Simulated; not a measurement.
Runs of the program on TaTe. Symmetry: Pm-3m, No. 221, cubic system. The conventional cell has a = 3.617 Å, b = 3.617 Å, c = 3.617 Å, α = 90.00°, β = 90.00°, γ = 90.00°. Ta (site symmetry m-3m) is surrounded by 8 Te at 3.13 Å. Around Te (site symmetry m-3m) lie 8 Ta at 3.13 Å. The cell was built by a generator and needn't be a form met in nature.

```tsv
task	level	cell	k mesh	cutoff (eV)	points for each segment of the path	atoms under strain	gap on the mesh (eV)	pressure (GPa)	relaxed volume (Å³/atom)
relaxation of cell and atoms	BLYP	relaxed	7 × 7 × 7	420	-	-	none	0.0	21.24
band structure	BLYP	as given	7 × 7 × 7	420	14	-	none	-9.8	-
elastic constants	LDA	as given	5 × 5 × 5	420	-	relaxed	none	(b)	-
phonons	LDA	as given	5 × 5 × 5	420	-	-	none	-	-
relaxation of cell and atoms	revPBE	relaxed	7 × 7 × 7	420	-	-	none	0.0	(a)
band structure	r2SCAN	as given	7 × 7 × 7	500	14	-	none	-18.2	-
```

Alike in all rows: potentials or basis built-in PAW; no spin polarisation; smearing fermi-dirac 0.05 eV.

Problem. Fill in the values left out.

Solution. (a) 20.22; (b) -22.3.

Caveats: the PAW data sets come from PBE, with cores solved anew for the run's functional, which leaves a small shift of forces and pressure; the plane-wave basis is chosen anew once the cell has moved, so the energies of steps on either side of that aren't comparable (some runs); spin-orbit coupling is left out, which moves the levels of the heavy elements (some runs); so large a pressure means that the cell lies far from this level's equilibrium, or that cutoff or potentials fall short (some runs); the cell is more than 3 GPa from zero pressure, which shifts response properties (some runs); elastic constants of metals need much finer meshes, so these are rough (some runs).

A k mesh can miss the band edges, and the runs leave out spin-orbit coupling on Ta, Te.

A gap of «none» marks a metal or a gap under the smearing width.

Runs at the PBE level aren't shown here.

Wall time of the runs: BLYP band structure (2 atoms), 2.7 s; LDA phonon run, 3.8 s; r2SCAN band structure (2 atoms), 4.5 s; LDA elastic-constant run (2 atoms), 4.9 s; revPBE cell relaxation (2 atoms), 5.4 s; BLYP cell relaxation (2 atoms), 6.3 s. They ran on 2 threads of Intel Xeon at 2.7 GHz. Launch command: `dft run input.yaml --threads 2 --pin off --max-ram 5632MiB --backend cpu --events-out ev --progress --plain --runs-dir out`. Each time covers all that its run computed. The hosts were shared, so the times are rough. The program was a development build.
